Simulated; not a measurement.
Levels of theory for SiS2 (CdI2 type)

All numbers come from an electronic-structure code. The cell comes from a prototype generator: it can be a known phase or a hypothetical one. Spin polarisation is off.

Structure: SiS2 built on the CdI2 prototype, at its r2SCAN+rVV10 minimum. It is trigonal, P-3m1 (No. 164); conventional cell a = 3.281 Å, c = 5.893 Å, 18.31 Å³ an atom. Si is surrounded by 6 S at 2.31 Å; S is surrounded by 3 Si at 2.31 Å.

Relaxed lattice by functional, symmetry kept:

| functional | k mesh | a (Å) | c (Å) | volume (Å³/atom) |
| --- | --- | --- | --- | --- |
| PBE-D3(BJ) | 12×12×4 | 3.268 | 5.749 | 17.72 |
| r2SCAN+rVV10 | 12×12×4 | 3.281 | 5.893 | 18.31 |
| PBE-D4 | 12×12×4 | 3.269 | 5.777 | 17.82 |

Gaps on the r2SCAN+rVV10 cell, each the least over its mesh and the special points:
```csv
level,k mesh,gap (eV),kind,edges,least direct gap (eV),rough cost
LDA,12×12×4,1.22,indirect,"(0, 0.146, -0.073) → (0, 0.484, 0.206)",1.82,4 core-seconds
r2SCAN,12×12×4,1.73,indirect,"(0, 0.146, -0.073) → (0, 0.484, 0.206)",2.34,9 core-seconds
r2SCANh,6×6×4,2.28,indirect,"(0, 0.146, -0.073) → (0, 0.484, 0.206)",2.91,110 core-seconds
HSE06,6×6×4,2.23,indirect,"(0, 0.146, -0.073) → (0, 0.484, 0.206)",2.85,90 core-seconds
DDH-PBE0,6×6×4,2.28,indirect,"(0, 0.146, -0.073) → (0, 0.484, 0.206)",2.90,2.3 core-minutes
PBE0,6×6×4,2.93,indirect,"(0, 0.146, -0.073) → (0, 0.484, 0.206)",3.57,90 core-seconds
Hartree-Fock,6×6×4,8.35,indirect,"(0, 0.146, -0.073) → M",9.08,100 core-seconds
```
Wave cutoffs: 420 eV, 500 eV (r2SCAN, r2SCANh).
Points off the special ones are mesh points or PBE's searched band edges, reused at the other levels. PBE's own run along the path (1.38 eV) came before the search for the edges and missed one, so it isn't listed.
Costs come from shared machines and give only the order. The runs had 2 threads of Arm Neoverse V1, on a shared host.

With HSE06 the valence top lies at k = (0, 0.146, -0.073) and the conduction bottom at k = (0, 0.484, 0.206), 2.23 eV higher; the smallest vertical gap, at M, is 2.85 eV.

All these functionals give a gap of the same kind, indirect.

Coordinates of k points refer to the reciprocal vectors of the primitive cell of the runs.

The meshes of the hybrids are coarse, so their gaps aren't converged to the digits shown.
